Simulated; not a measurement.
## rocksalt-structured YC

Method: PBE, scalar-relativistic; no spin polarisation; PAW, 420 eV, 8×8×8 k-mesh, Gaussian smearing of 0.05 eV. The datasets are the program's generated set soft_2.

```cif
data_structure
_symmetry_space_group_name_H-M 'P 1'
_symmetry_Int_Tables_number 1
_cell_length_a 7.1915
_cell_length_b 3.5957
_cell_length_c 3.5957
_cell_angle_alpha 60.000
_cell_angle_beta 60.000
_cell_angle_gamma 60.000
_cell_volume 65.75
loop_
_atom_site_label
_atom_site_type_symbol
_atom_site_fract_x
_atom_site_fract_y
_atom_site_fract_z
_atom_site_occupancy
Y1 Y 0.25000 0.50000 0.50000 1
C1 C 0.00000 0.00000 0.00000 1
Y2 Y 0.75000 0.50000 0.50000 1
C2 C 0.50000 0.00000 0.00000 1
```

The structure was built from a prototype; whether the compound forms in it isn't claimed.

The cell above (space group Fm-3m at a tolerance of 0.05 Å) comes from a relaxation within its symmetry on a finer mesh. All atoms were then moved at random (spread 0.10 Å) and the cell was relaxed without symmetry.

What does it relax into?

It returns: the energy ends within 0.1 meV/atom of the undisturbed cell and space group Fm-3m is found again (tolerance 0.05 Å). The test covers only distortions that fit this cell.

The k-mesh is coarse, so small energy differences aren't converged.

Wall time of the runs with 4 atoms in the input, where recorded: PBE single point, 1.8 s; PBE cell relaxation, 80 s. They ran on 2 threads of Arm Neoverse V2. Launch command: `dft run input.yaml --threads 2 --pin off --max-ram 2662MiB --backend cpu --events-out ev --progress --plain --runs-dir out`. Each time covers all that its run computed. The hosts were shared, so the times are rough. The program was a development build.
